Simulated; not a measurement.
Consider a crystal of ScCdC₆N₆ in space group Fm-3m (No. 225), with Sc on 4b; Cd on 4a; C on 24e; N on 24e. The cell of ScCdC₆N₆ is invented: cyanide-bridged rock-salt net of two metals, 0 guest cations a cell.

All numbers below come from DFT PBE, scalar-relativistic, plane waves, PAW. Cutoff 420 eV, Γ-centred mesh, Gaussian smearing, collinear spin.

Energies over the elements count from the elements' standard structures at the same level (N₂ as a molecule), with no fitted energy shifts.

Question: Predict the relaxed structure.

Answer:

Space group Fm-3m (No. 225). a = 11.405 Å, b = 11.405 Å, c = 11.405 Å, α = 90.00°, β = 90.00°, γ = 90.00°
```csv
atom,site,symmetry,x,y,z
Sc,4b,m-3m,0.5000,0.0000,0.0000
Cd,4a,m-3m,0.0000,0.0000,0.0000
C,24e,4m.m,0.2050,0.0000,0.0000
N,24e,4m.m,0.3073,0.0000,0.0000
```

Sc has 6 N at 2.20 Å; Cd has 6 C at 2.34 Å; C has 1 N at 1.17 Å and 1 Cd at 2.34 Å; N is surrounded by 1 C at 1.17 Å and 1 Sc at 2.20 Å. Another local minimum with the same sites may exist.

Question: And its energy and gap?

Answer: The energy over the elements is +0.33 eV/atom, the gap on the 6×6×6 mesh of the 14-atom cell is 0 eV (a metal) and the net moment per atom is 0.07 μB. The moment by site is Cd 0.1 μB. The separate elements lie lower, so it is unstable against them.

The last run used collinear spin and Gaussian smearing of 0.10 eV. The reference form of C is held partly by dispersion forces, which this level lacks. The magnetic state reached may not be the lowest. A structure relaxed within its symmetry needn't be a true minimum. Site moments count only spheres around the atoms; the net moment includes the space between them.

Wall times with 14 atoms in the input, where recorded: PBE single point, 79 s; PBE cell relaxation (2 runs), 7.6 to 8 min each. They ran on one thread of Intel Xeon at 2.5 GHz (Skylake/Cascade Lake). Launch command: `dft run input.yaml --threads 1 --pin off --max-ram 2560MiB --backend cpu --events-out ev --progress --plain --runs-dir out`. The times give a sense of scale, and aren't a controlled comparison. The hosts were shared, so the times are rough. The program was a development build.
